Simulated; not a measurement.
TiOS as a Janus 1T monolayer was relaxed with 5 functionals in a PAW code, cell and atoms free, the symmetry of the start kept (meshes: PBE 12×12×1, r2SCAN 12×12×1, PBEsol 12×12×1, LDA 12×12×1, HSE06 6×6×1). Computed, not measured; no magnetism was allowed, and whether the structure is a known phase isn't checked.

The LDA result:
```
Ti O S
1.0
     3.10575    0.00000    0.00000
    -1.55288    2.68966    0.00000
     0.00000    0.00000   29.53605
Ti O S
1 1 1
Direct
  0.00000 0.00000 0.31379
  0.33333 0.66667 0.34008
  0.66667 0.33333 0.26027
```
The sheet repeats along a and b alone.

The sheet's in-plane cell has a = 3.106 Å, b = 3.106 Å (γ = 120.0°), and its outermost atoms lie 2.36 Å apart along the normal. Ti is surrounded by 3 O at 1.95 Å and 3 S at 2.39 Å; O is surrounded by 3 Ti at 1.95 Å; S is surrounded by 3 Ti at 2.39 Å.

(1) How does the cell change with HSE06?

(2) What lattice does PBE give?

(3) Held at the r2SCAN cell, what mean stress do LDA and PBE find, and does its sign point to their own minimum?

Answers

(1) a = 3.159 Å; the area differs by +3.5 % from LDA's. Around Ti lie 3 O at 1.98 Å and 3 S at 2.40 Å; around O lie 3 Ti at 1.98 Å; around S lie 3 Ti at 2.40 Å.

(2) a = 3.174 Å; the area differs by +4.4 % from LDA's. Ti has 3 O at 2.00 Å and 3 S at 2.43 Å; O has 3 Ti at 2.00 Å; S has 3 Ti at 2.43 Å.

(3) Yes. LDA -4.07 N/m, and its relaxed area is -3.8 % from r2SCAN's; PBE +0.81 N/m, and its relaxed area is +0.4 % from r2SCAN's. Compression counts positive, so a positive stress asks for a larger cell.

Wall times with 3 atoms in the input: LDA single point, 3.2 s; PBE band structure, 4.4 s; PBEsol relaxation, 14 s; LDA relaxation, 16 s; PBE relaxation, 26 s; r2SCAN relaxation, 27 s; HSE06 relaxation, 3.9 min. They ran on 4 threads of Arm Neoverse V2. The times give a sense of scale, and aren't a controlled comparison. The hosts were shared with other jobs. The program was a development build.
